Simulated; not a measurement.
Method: DFT PBE, scalar-relativistic, plane waves, PAW. All cells share a 420 eV cutoff and Γ-centred k meshes spaced at most about 0.3 Å⁻¹ (about 0.25 or finer for metals, 2π included). No spin polarisation.

Temperature and zero-point effects are left out.

Two forms of In2Hg2IBr3 were relaxed alike.

A.

```cif
data_structure
_symmetry_space_group_name_H-M 'Fmm2'
_symmetry_Int_Tables_number 42
_cell_length_a 6.9834
_cell_length_b 15.2549
_cell_length_c 12.0800
_cell_angle_alpha 90.000
_cell_angle_beta 90.000
_cell_angle_gamma 90.000
_cell_volume 1286.90
loop_
_atom_site_label
_atom_site_type_symbol
_atom_site_symmetry_multiplicity
_atom_site_Wyckoff_symbol
_atom_site_fract_x
_atom_site_fract_y
_atom_site_fract_z
_atom_site_occupancy
In1 In 8 b 0.25000 0.25000 0.22759 1
Hg1 Hg 8 d 0.30883 0.00000 0.98354 1
I1 I 4 a 0.50000 0.00000 0.65498 1
Br1 Br 8 c 0.50000 0.20761 0.04412 1
Br2 Br 4 a 0.50000 0.00000 0.33452 1
```

B.

```cif
data_structure
_symmetry_space_group_name_H-M 'P-3m1'
_symmetry_Int_Tables_number 164
_cell_length_a 5.7081
_cell_length_b 5.7081
_cell_length_c 8.9088
_cell_angle_alpha 90.000
_cell_angle_beta 90.000
_cell_angle_gamma 120.000
_cell_volume 251.38
loop_
_atom_site_label
_atom_site_type_symbol
_atom_site_symmetry_multiplicity
_atom_site_Wyckoff_symbol
_atom_site_fract_x
_atom_site_fract_y
_atom_site_fract_z
_atom_site_occupancy
In1 In 2 d 0.33333 0.66667 0.13209 1
Hg1 Hg 2 d 0.33333 0.66667 0.46383 1
I1 I 1 b 0.00000 0.00000 0.50000 1
Br1 Br 2 d 0.33333 0.66667 0.80920 1
Br2 Br 1 a 0.00000 0.00000 0.00000 1
```

Question: Which form is favoured at zero pressure, and by what margin per atom?

Answer: A is lower, by 38 meV/atom. A has space group Fmm2 (No. 42), 40.2 Å³/atom and a gap of 1.51 eV on its mesh; B has space group P-3m1 (No. 164), 31.4 Å³/atom and no gap. Counting Br or I atoms around Hg and In (for each partner element, those within 1.25 times its shortest distance or 1.15 times the sum of covalent radii, where it is the nearest in units of that sum or under 1.3; a plus sign parts groups by distance over the sum of covalent radii; the shortest distance is added where it exceeds 1.18 times the sum of covalent radii), A has In 2, Hg 2 and B has In 1+6, Hg 4 from 3.1 Å. In A, around In lie 2 Br at 2.89 Å and 2 In at 3.49 Å; Hg is surrounded by 1 Hg at 2.67 Å, 1 Br at 2.81 Å, 1 I at 2.99 Å and 2 Br at 3.51 Å; I is surrounded by 2 Hg at 2.99 Å; Br on a site of symmetry m has 2 In at 2.89 Å and 2 Hg at 3.51 Å; 1 more site not described. In B, In has 1 Br at 2.88 Å, 1 Hg at 2.96 Å and 6 Br at 3.34–3.50 Å; around Hg lie 1 In at 2.96 Å, 1 Br at 3.08 Å, 3 I at 3.31 Å and 3 Hg at 3.36 Å; I is surrounded by 6 Hg at 3.31 Å; around Br on a site of symmetry 3m lie 1 In at 2.88 Å, 1 Hg at 3.08 Å, 3 In at 3.34 Å and 3 Br at 3.71 Å; 1 more site not described. Both come from invented guesses. The lowest form computed isn't among them: it has space group R-3m (No. 166), 65.7 Å³/atom and lies 37 meV/atom below the best shown.

Weakly bound directions are ill-defined at this level, which has no dispersion term (Fmm2), and this can change margins and order among such cells. Spin–orbit coupling, which can matter for Hg and I, is left out. Kohn–Sham gaps at this level usually fall short of measured ones. The missing spin–orbit coupling can work the other way here. Cells relaxed within their symmetry can be saddle points. Some structure types and database cells were kept out of the candidates from the start, so a known form may be missing.
